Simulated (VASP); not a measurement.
Crystal: CdCl2.

```xyz
3
Lattice="0.0000 3.2615 3.2615 3.2615 0.0000 3.2615 3.2615 3.2615 0.0000" Properties=species:S:1:pos:R:3 pbc="T T T"
Cd    0.0000    0.0000    0.0000
Cl    1.6308    1.6308    1.6308
Cl    4.8923    4.8923    4.8923
```

The cell was built by a generator and needn't be a form met in nature.

Base run:

- Program: VASP 6.6.1
- Functional: PBE
- Potentials or basis: VASP PAW PBE potentials, release 64 (Cd, Cl)
- Cutoff: 520 eV
- k mesh: 6 × 6 × 6
- Occupations: gaussian, width 0.01 eV
- Spin: no spin polarisation

Its results: band gap on the k mesh 1.54 eV, indirect (least direct gap 2.41 eV); pressure 1.8 GPa.

Q: The run is repeated on the same cell with these changes: functional from PBE to HSE06; k mesh from 6 × 6 × 6 to 4 × 4 × 4. What comes out?

A: Band gap on the k mesh 2.86 eV, indirect (least direct gap 3.80 eV); pressure 0.4 GPa.

Several settings changed at once, so the effect can't be laid on one alone.

Caveats: the PAW data sets were made with another functional, which shifts forces and pressure a little (some runs).

A k mesh can miss the band edges.

Wall-clock times with 3 atoms in the input: PBE single point, 13 s; HSE06 single point, 19 min. They ran on one MPI rank of Intel Xeon 6975P-C (Granite Rapids). Launch command: `mpirun -np 1 vasp_std > vasp.out`. This isn't a like-for-like benchmark. The hosts were shared with other jobs, which can slow a run.
